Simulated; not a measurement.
# LaSb: the band gap up the ladder of functionals

One table from this session's results is given with a row withheld; the runs are named, their logs left out.

The runs shown are made with an electronic-structure code. PAW datasets, plane waves. No spin polarisation and no zero-point or thermal motion; the cell was built from a prototype and may be hypothetical.

## Starting point

The cell was relaxed beforehand with r2SCAN.

Space group F-43m (No. 216), cubic; conventional cell a = 7.274 Å, 48.11 Å³ an atom. Near La stand 4 Sb at 3.15 Å; near Sb stand 4 La at 3.15 Å.

Coordinates:

```xyz
2
Lattice="0.0000 3.6370 3.6370 3.6370 0.0000 3.6370 3.6370 3.6370 0.0000" Properties=species:S:1:pos:R:3 pbc="T T T"
La    0.0000    0.0000    0.0000
Sb    1.8185    1.8185    1.8185
```

The first run:

Input file input.yaml:

```yaml
crystal:
  lattice:
    - [0.0, 3.6369725285, 3.6369725285]
    - [3.6369725285, 0.0, 3.6369725285]
    - [3.6369725285, 3.6369725285, 0.0]
  atoms:
    - { symbol: La, position: [0.0, 0.0, 0.0] }
    - { symbol: Sb, position: [0.25, 0.25, 0.25] }
kpoints:
  mp_grid: { grid: [6, 6, 6] }
  band_path:
    path:
      - [[0.0, 0.0, 0.0], [-0.5, -0.5, 0.0], [-0.375, -0.375, 0.25]]
      - [[-0.375, 0.0, 0.375], [0.0, 0.0, 0.0], [0.0, 0.0, 0.5], [-0.5, -0.25, 0.25], [-0.5, -0.5, 0.0]]
    npoints: 10
hamiltonian:
  xc: pbe
scf:
  occupations: { method: fermi_dirac, width: 0.02 }
  n_extra_bands: 4
output:
  forces: true
  stress: true
  eigenvalues: true
```

Steps of the session up to this table: PBE band path; r2SCAN; HSE06; Single point with PBE+SOC; Single point with PBE0; Single point with LDA; Single point with DDH-PBE0; HSE06+SOC; r2SCAN0 at the same geometry; Hartree-Fock at the same geometry.

One of the session's tables, all rows but one given; the rest of the session is left out.

```
       level  gap (eV)
         PBE      1.31
      r2SCAN      1.54
       HSE06      1.84
     PBE+SOC      1.22
        PBE0         ?
         LDA      1.23
    DDH-PBE0      1.85
   HSE06+SOC      1.73
     r2SCAN0      2.63
Hartree-Fock      6.66
```

**Question.** Estimate the row for PBE0.

The run gave: gap (eV): 2.48. In the column «gap (eV)» it lies between DDH-PBE0 (1.85) and r2SCAN0 (2.63).

Meshes: PBE 6×6×6, r2SCAN 6×6×6, HSE06 4×4×4, PBE+SOC 6×6×6, PBE0 4×4×4, LDA 6×6×6, DDH-PBE0 4×4×4, HSE06+SOC 4×4×4, r2SCAN0 4×4×4, Hartree-Fock 4×4×4

PBE+SOC gives the least gap, 1.22 eV, and Hartree-Fock the largest, 6.66 eV. Against HSE06, PBE is short by 0.53 eV, at 71 % of it, and r2SCAN 84 %. PBE0 lies 0.65 eV above HSE06, which differs from it by screening the long-range exchange. The levels disagree on whether the gap is direct.

To keep in mind: Warnings in the runs' records: stress scf threshold loose, stress exchange threshold loose.

Timing: 10 timed runs behind this (inputs of 2 atoms) took 1.8 s to 4.7 min of wall time each (median 46 s), on 2 threads (processor not recorded). Of these: LDA single point, 1.8 s; PBE band structure, 3.2 s; r2SCAN single point, 4.1 s; HSE06 single point, 46 s; PBE0 single point, 47 s; r2SCAN0 single point, 79 s. This isn't a like-for-like benchmark. The program was a development build.
